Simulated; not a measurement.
input.yaml

```yaml
crystal:
  lattice:
    - [5.4593339496, 0.0, 0.0]
    - [-2.7296669748, 4.7279218881, 0.0]
    - [0.0, 0.0, 3.1716252651]
  atoms:
    - { symbol: Sn, position: [1.0, 1.0, 0.0] }
    - { symbol: Sn, position: [0.3333333333, 0.6666666667, 0.5] }
    - { symbol: Sn, position: [0.6666666667, 0.3333333333, 0.5] }
hamiltonian:
  xc: blyp
  pseudopotentials:
    kind: paw
    paw:
      Sn: "pseudopotentials/Sn.paw"
basis:
  ecutwfc: 420
  fft_grid_basis: typed
kpoints:
  mp_grid: { grid: [7, 7, 11], shift: [0, 0, 0] }
magnetization:
  spin_polarized: false
scf:
  occupations: { method: fermi_dirac, width: 0.1 }
  lower_state_search: "off"
output:
  stress: true
```

Output

```
Engine: dft, x86_64-unknown-linux-gnu
Pseudopotentials: kind: paw
Pseudopotential: Sn, paw, valence charge 14, recommended cutoff 420 eV (normal) 
Functional definition: BLYP
  parameter beta = 0.0042
  parameter a = 0.04918
  parameter b = 0.132
  parameter c = 0.2533
  parameter d = 0.349
  exchange = b88_x(beta = beta)
  correlation = lyp_c(a = a, b = b, c = c, d = d)
Crystal: 3 atoms, lattice volume = 81.864 Å³
Basis set: ecut = 420 eV, 1565 PW (Γ), exchange–correlation on 80×80×48 points (8 copies of the dense FFT grid, shifted against one another)
Bands: 25, of which v1, the nominal top of the filled ones, is band 21 counted from 1 (20 counted from 0)
Symmetry: 24 space group operations
Space group: P6/mmm (ITA 191), of the structure as read, at distance tolerance 4.3e-5 Å
k-points: 48 of 539
Non-local potential: Sn, projectors of the file, l = 0: 2, l = 1: 2, l = 2: 2, l = 3: 2
PAW form: soft (Blöchl's): semilocal exchange-correlation on the pseudo side does not see the compensation charge
PAW frozen core: Sn, regenerated for the run's functional, and the local potential with it (the file was generated under x = pbe(κ = 0.804, μ = 0.2195149727645171), c = pbe(β = 0.06672455060314922))
PAW one-centre angular grid: Sn, 590 points (default); XC on 64 Gauss nodes
Initial density: superposition of atomic densities (neutral atoms: chi_scale 0, normalization atom), corrected by the library's trained network
Initial wavefunctions: pseudopotential atomic-orbital guess
Functional: x = b88, c = lyp
SCF iter   1: F=—  HF=-18120.994031 eV  |F-HF|=—  |Δ(HF+E_count)|=         —  Δρ=7.05e-3  dr2=3.17e-2  ethr=1.77e-3  ⟨swp⟩=7.4  Hψ=11974  notcnv=0  defer=22
automatic band count: the SCF goes on with 29 bands, as 25 were too few: the levels above may hold too much charge
SCF iter   2: F=—  HF=-18120.989830 eV  |F-HF|=—  |Δ(HF+E_count)|=   4.20e-3  Δρ=4.57e-3  dr2=1.45e-2  ethr=7.54e-5  ⟨swp⟩=1.2  Hψ=1786  notcnv=0  defer=25
SCF iter   3: F=—  HF=-18120.988982 eV  |F-HF|=—  |Δ(HF+E_count)|=   8.47e-4  Δρ=1.07e-3  dr2=8.57e-4  ethr=3.45e-5  ⟨swp⟩=2.0  Hψ=1724  notcnv=0  defer=25
SCF iter   4: F=—  HF=-18120.988809 eV  |F-HF|=—  |Δ(HF+E_count)|=   1.73e-4  Δρ=2.58e-4  dr2=7.63e-5  ethr=2.04e-6  ⟨swp⟩=2.0  Hψ=2344  notcnv=0  defer=25
SCF iter   5: F=—  HF=-18120.988826 eV  |F-HF|=—  |Δ(HF+E_count)|=   1.64e-5  Δρ=1.34e-4  dr2=1.01e-5  ethr=1.82e-7  ⟨swp⟩=3.0  Hψ=2547  notcnv=0  defer=25
SCF iter   6: F=—  HF=-18120.988822 eV  |F-HF|=—  |Δ(HF+E_count)|=   3.34e-6  Δρ=2.13e-5  dr2=5.57e-7  ethr=2.42e-8  ⟨swp⟩=2.0  Hψ=2355  notcnv=0  defer=25
SCF iter   7: F=-18120.988823 eV  HF=-18120.988823 eV  |F-HF|=7.11e-9  |Δ(HF+E_count)|=   4.51e-7  Δρ=4.85e-6  dr2=2.04e-8  ethr=2.38e-10  ⟨swp⟩=5.0  Hψ=4191  notcnv=0
SCF 1 converged in 7 iterations: F = -18120.988823 eV  dr2 = 2.04e-8
SCF converged after 7 iterations
Free energy (F): -18120.988823 eV
Harris-Foulkes:  -18120.988823 eV  (|F-HF|=7.11e-9)
Internal energy: -18120.923374 eV  (E = F + TS)
E sigma→0 (E₀):  -18120.956099 eV
Entropy (-TS):   -0.065448 eV (-21.816 meV/atom)
Fermi energy:    11.323976 eV
--- Per-component energies (eV) ---
  E_band       = -227.518192
  E_kinetic    = 562.404470
  E_local      = -2496.451844  (includes V_loc(G=0)·N_el)
  E_nonlocal   = -99.833998
  E_hartree    = 1569.118887
  E_xc         = -1142.140978
  E_vxc        = -284.833764  (∫ρ·V_xc dr)
  E_paw        = -12458.735124  (= ΣΔE_a)
  E_vpaw       = -1047.048932  (= ΣTr[D̂ρ^β])
  E_aug_tail   = -0.000001  (compensation charges beyond the density's cutoff)
  E_ewald      = -4054.905955
  E_core_change = -0.378831  (= ΣΔE_core)
  E_smearing   = -0.065448  (= −TS)
  E_closure    = 0.000000  (closes the sum)
  Σ components = -18120.988823   (vs F -18120.988823, Δ=0.00e0)
--- Stress (GPa, compression-positive) ---
        5.200917       0.000000       0.000000
       -0.000000       5.200917       0.000000
        0.000000       0.000000       6.881402
  P = ⅓ Tr σ = 5.7611 GPa (57.611 kbar)
```

Time and hardware: the BLYP equation of state behind this (3 atoms in its input) took 3.1 s on 2 threads of Intel Xeon Platinum 8488C (Sapphire Rapids). The host was shared, and the program was a development build.
